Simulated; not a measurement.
# rocksalt-structured EuSe: does the start matter?

Computed with an electronic-structure code (plane waves, PAW): LDA+U, U_eff = 6.0 eV (Dudarev form) on Eu f, fully localised double counting, scalar-relativistic datasets, 420 eV, PAW set soft_2 (made for PBE), 5×5×5 mesh, Gaussian smearing of 0.05 eV.

```yaml
crystal:
  lattice:
    - [0.00000, 3.08900, 3.08900]
    - [3.08900, 0.00000, 3.08900]
    - [3.08900, 3.08900, 0.00000]
  atoms:
    - { symbol: Eu, position: [0.50000, 0.50000, 0.50000] }
    - { symbol: Se, position: [0.00000, 0.00000, 0.00000] }
```

The structure type is one reported for this compound, at the reported volume.

Cell and atoms stay fixed, and the cell was started in 11 ways, of which 1 didn't converge and is left out, without spin–orbit coupling. The starts were built for 7 f electrons on Eu, a formal count that the converged states needn't keep. Starting moments of the plain starts: Eu1 7.00 μB (atoms counted from 1).

Q: How many distinct unconstrained states are reached, over what range, and what is the lowest like? The starts that converged:
- ferromagnetic start, free, symmetry kept, no search
- total moment locked, 5.25 μB per cell (constrained)
- ferromagnetic start, free, default search
- total moment held at first, then free, 3.50 μB per cell
- site moments held at Eu1 6.54 μB (constrained)
- total moment locked at zero, no site moments, 0.00 μB per cell (constrained)
- total moment locked, 7.70 μB per cell (constrained)
- no spin polarisation
- total moment locked, 7.00 μB per cell (constrained)
- ferromagnetic start, free, natural orbitals of the symmetric run filled by rank

A: 1 distinct free state (told apart by 2 meV/atom, or by moments or gap). The lowest has a gap of 0.78 eV and a whole-number cell moment of 7 μB, as a collinear insulator must have; it came from: total moment held at first, then free, 3.50 μB per cell; ferromagnetic start, free, symmetry kept, no search; ferromagnetic start, free, default search; ferromagnetic start, free, natural orbitals of the symmetric run filled by rank.

Energies count from the lowest free state found; constrained states (a lock kept on the moments, or spin off) can lie above or below free ones. A natural orbital (eigenvector of a shell's occupation matrix) is counted as filled above 0.75 (0.9 in a metal) and as partly filled from 0.35 up to that; ↑ and ↓ are the spin channels.

```tsv
state	reached from	ΔE (meV/atom)	gap (eV)	P (GPa)	cell spin moment (μB)	site spin moments (μB)	shell filling	Hubbard energy (eV/cell)	flags
1	total moment held at first, then free, 3.50 μB per cell; ferromagnetic start, free, symmetry kept, no search; ferromagnetic start, free, default search; 1 more	0.0	0.78	-3.3	7.00	Eu 6.89; Se -0.06	Eu 7↑ 0↓, 6.99 e	0.11	–
2	total moment locked, 7.00 μB per cell (constrained)	0.0	0.78	-3.3	7.00	Eu 6.89; Se -0.06	Eu 7↑ 0↓, 6.99 e	0.11	–
3	site moments held at Eu1 6.54 μB (constrained)	286.9	metal	–	6.85	Eu 6.54; Se 0.16	Eu 7↑ 0↓, 6.89 e	0.42	occupations loosely converged
4	total moment locked, 7.70 μB per cell (constrained)	520.8	metal	-3.8	7.70	Eu 6.99; Se 0.24	Eu 7↑ 0↓, 6.99 e	0.09	–
5	total moment locked, 5.25 μB per cell (constrained)	1554.1	metal	-5.9	5.25	Eu 6.35; Se -0.53	Eu 7↑ 0↓, 6.74 e	0.86	–
6	total moment locked at zero, no site moments, 0.00 μB per cell (constrained)	8692.1	metal	-10.9	0.00	under 0.05	Eu 0↑(+7 partly) 0↓(+7 partly), 6.77 e	10.49	possible saddle point
7	no spin polarisation	8692.1	metal	-10.9	0.00	under 0.05	Eu 0 filled, 7 partly in each spin, 6.77 e	10.49	possible saddle point
```

Natural occupations of the lowest free state (state 1): Eu1 spin up: 1.00 1.00 1.00 1.00 1.00 1.00 1.00; Eu1 spin down: 0.00 0.00 0.00 0.00 0.00 0.00 0.00.

All 4 free starts end within 3 meV/atom of the lowest, but the starts that were left out might have ended elsewhere.

With one Eu ion in the cell, Eu moments can't oppose each other.

In the lowest free state the fixed cell carries a pressure of -3.3 GPa (the cell is larger than this level of theory would relax to); relaxing would change energies and could change the order of close states.

A still lower state can't be excluded. In the lowest free state the Eu 4f shell holds 6.99 electrons, the count of the divalent ion that the formula's charges ask for. For metallic states the mesh is coarse, so energy differences carry some meV/atom. Spin–orbit coupling is left out. U wasn't fitted or computed for this material, so the results show what this U gives and needn't match the real solid. Stress under a held lock on site moments or directions isn't converged. A gap on the mesh alone may shrink between mesh points.

Time and hardware: 10 timed runs behind this (inputs of 2 atoms) took 5.8 to 16 s of wall time each (median 7.9 s), on 2 threads of AMD EPYC 7571. Launch command: `dft run input.yaml --threads 2 --pin off --max-ram 3072MiB --backend cpu --events-out ev --progress --plain --runs-dir out`. The hosts were shared, and the program was a development build.
